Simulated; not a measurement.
# CaHg: the cost of one run

Computed with an electronic-structure code (DFT PBE, scalar-relativistic, plane waves, PAW, unless a step's input says otherwise).

1 further run of the same task is left out (set aside as unsound or not needed).

## Step 1: The structure to begin with

The structure is cubic, space group Pm-3m (No. 221). The conventional cell has a = 3.406 Å, b = 3.406 Å, c = 3.406 Å, α = 90.00°, β = 90.00°, γ = 90.00°. Sc (site symmetry m-3m) is surrounded by 8 Au at 2.95 Å. Around Au (site symmetry m-3m) lie 8 Sc at 2.95 Å.

Coordinates:

```cif
data_structure
_symmetry_space_group_name_H-M 'P 1'
_symmetry_Int_Tables_number 1
_cell_length_a 3.4064
_cell_length_b 3.4064
_cell_length_c 3.4064
_cell_angle_alpha 90.000
_cell_angle_beta 90.000
_cell_angle_gamma 90.000
_cell_volume 39.53
loop_
_atom_site_label
_atom_site_type_symbol
_atom_site_fract_x
_atom_site_fract_y
_atom_site_fract_z
_atom_site_occupancy
Sc1 Sc 0.50000 0.50000 0.50000 1
Au1 Au 0.00000 0.00000 0.00000 1
```

It is the result of an earlier relaxation at this level (volume 19.76 Å³/atom; gap on the mesh: none (metal)).

## Step 2: Swap Au → Hg, Sc → Ca

The start of CaHg: fractional positions of relaxed ScAu, cell scaled by 1.004, a guess from tabulated radii.

## Step 3: A first look at the start (CaHg)

Input file input.yaml:

```yaml
crystal:
  lattice:
    - [3.4217326261, 0.0, 0.0]
    - [0.0, 3.4217326261, 0.0]
    - [0.0, 0.0, 3.4217326261]
  atoms:
    - { symbol: Ca, position: [0.5, 0.5, 0.5] }
    - { symbol: Hg, position: [0.0, 0.0, 0.0] }
basis:
  ecutwfc: 420
kpoints:
  mp_grid: { grid: [6, 6, 6] }
hamiltonian:
  xc: pbe
scf:
  occupations: { method: gaussian, width: 0.1 }
output:
  forces: true
  stress: true
  eigenvalues: true
```

Started as:

```console
dft run input.yaml --threads 1 --pin off --max-ram 1331MiB --backend cpu --events-out ev --progress --plain --runs-dir out
```

Q: Estimate wall time and peak memory on 1 thread of an Arm CPU, shared host.

About 1.1 s, with a peak of 0.27 GiB.
